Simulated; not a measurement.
## Se started in the widest void in wurtzite CdSe, 97 atoms, charge 0

All numbers come from an electronic-structure code (PAW, plane waves, no spin–orbit coupling) at the single k point (¼, ¼, ¼) without its symmetry partners. The atoms were relaxed with PBEsol in a fixed cell; other functionals are single points on those atoms unless said otherwise. The valence top and gap of the host come from its small cell on a dense mesh, with the band extrema sought between the mesh points, lined up by the mean potential, PBEsol gap 0.54 eV, HSE06 gap 1.61 eV.

Relaxed structure:

```
Cd Se
1.0
    12.90667    0.00000    0.00000
     0.00000   14.90334    0.00000
     0.00000    0.00000   14.04153
Cd Se
48 49
Cartesian
  12.8880 2.4372 0.0518
  12.8561 2.5019 7.0027
  4.2718 2.4811 0.0240
  4.2549 2.4951 7.0033
  2.1438 6.2387 0.0253
  2.0321 6.2051 7.0459
  0.0168 9.9616 0.0010
  12.8944 9.9233 7.0443
  8.5656 2.4328 14.0213
  8.5362 2.4535 6.9885
  6.4142 6.2370 14.0067
  6.3709 6.1775 6.9905
  4.2970 9.9222 0.0045
  4.2981 9.9123 7.0286
  2.1432 13.6661 0.0199
  2.1171 13.6529 7.0136
  10.7325 6.2228 14.0090
  10.5255 6.1723 6.6934
  8.5684 9.9702 14.0340
  8.6271 9.9086 7.0629
  6.4210 13.6565 0.0163
  6.4098 13.6255 7.0123
  10.7311 13.6704 0.0258
  10.7271 13.6487 7.0167
  2.1274 1.2399 3.5343
  2.1573 1.2929 10.5423
  12.8479 4.9644 3.4928
  0.1564 4.8529 10.6854
  6.4067 1.2273 3.5200
  6.3770 1.1951 10.5288
  4.2495 4.9724 3.5148
  4.2850 4.9666 10.5669
  2.1328 8.6950 3.5323
  2.1894 8.7497 10.5155
  12.8878 12.4278 3.5173
  0.0570 12.6303 10.5665
  10.7207 1.2276 3.5313
  10.7351 1.2512 10.5396
  8.5057 4.9318 3.3301
  8.3892 4.7663 10.6109
  6.4415 8.6970 3.5401
  6.5558 8.7047 10.4925
  4.2747 12.4010 3.5119
  4.2979 12.3981 10.5477
  10.7328 8.7274 3.4496
  10.9596 8.9733 10.6274
  8.5743 12.4168 3.5339
  8.5956 12.4774 10.5378
  12.8727 2.4647 2.6715
  12.8873 2.4760 9.6529
  4.2687 2.4865 2.6519
  4.2906 2.5162 9.6442
  2.0989 6.2160 2.6526
  2.2112 6.2566 9.6732
  0.0034 9.9504 2.6305
  0.1693 10.1963 9.6542
  8.5664 2.4179 2.6014
  8.5452 2.3804 9.6283
  6.3656 6.2397 2.5924
  6.3560 6.2272 9.6270
  4.2868 9.9198 2.6420
  4.3740 9.9371 9.6591
  2.1353 13.6662 2.6513
  2.2272 13.7431 9.6462
  10.6957 6.2161 2.6104
  11.9285 6.7999 9.4094
  8.5630 9.9494 2.6234
  8.6996 10.0090 9.6987
  6.4229 13.6491 2.6485
  6.4269 13.6436 9.6469
  10.7261 13.6522 2.6560
  10.7527 13.6975 9.6534
  2.0998 1.2419 6.1640
  2.1301 1.2425 13.1757
  12.7962 4.9720 6.1278
  12.9016 4.9359 13.2701
  6.3791 1.2042 6.1496
  6.3989 1.2285 13.1605
  4.1893 4.9725 6.1423
  4.2695 4.9605 13.1884
  2.1336 8.6847 6.1659
  2.1425 8.6998 13.1565
  12.8763 12.4142 6.1470
  12.8887 12.4537 13.1896
  10.7096 1.2331 6.1616
  10.7394 1.2409 13.1673
  8.3917 4.8506 5.9483
  8.5689 4.9407 13.1970
  6.4621 8.6813 6.1722
  6.4489 8.7075 13.1332
  4.2578 12.3920 6.1459
  4.2777 12.4090 13.1819
  10.7561 8.7256 6.0800
  10.7444 8.7289 13.2134
  8.5739 12.3983 6.1660
  8.5816 12.4516 13.1748
  9.5276 6.5755 9.1617
```

Chemical potentials μ are those of reference phases of the elements at zero temperature by the same functional (the usual solids, diamond for C, grey Sn, and the molecules H2, N2, O2, F2, Cl2, Br2 and S8).

```tsv
functional	E(defect) − E(host) − Σ nμ + q·E_VBM (eV)	monopole (eV)	alignment (eV)	formation energy at E_F = VBM (eV)	moment (μB)	wall time, shared host
PBEsol	1.38	0.00	0.00	1.38	0 (no spin)	26 s on NVIDIA GB200 (relaxation)
```

Question: Estimate the formation energy and moment that HSE06 gives on these atoms.

Answer: 1.67 eV at E_F = VBM, moment 0 (no spin).

HSE06 one-electron levels near the gap (the ten most localised at most), from the host's valence top:

| level (eV) | spin | filling | atoms sharing it | element of the atom with most weight |
| --- | --- | --- | --- | --- |
| -0.19 | both | 2.00 | 64.5 | spread |
| -0.11 | both | 2.00 | 62.0 | spread |
| -0.01 | both | 2.00 | 11.6 | Se |
| 0.32 | both | 2.00 | 5.5 | Se |

All elements are taken at their own reference at once; growth conditions shift these energies, within the limits that competing phases set.

One k point and a cell of this size can leave errors of several tenths of an eV in such numbers.
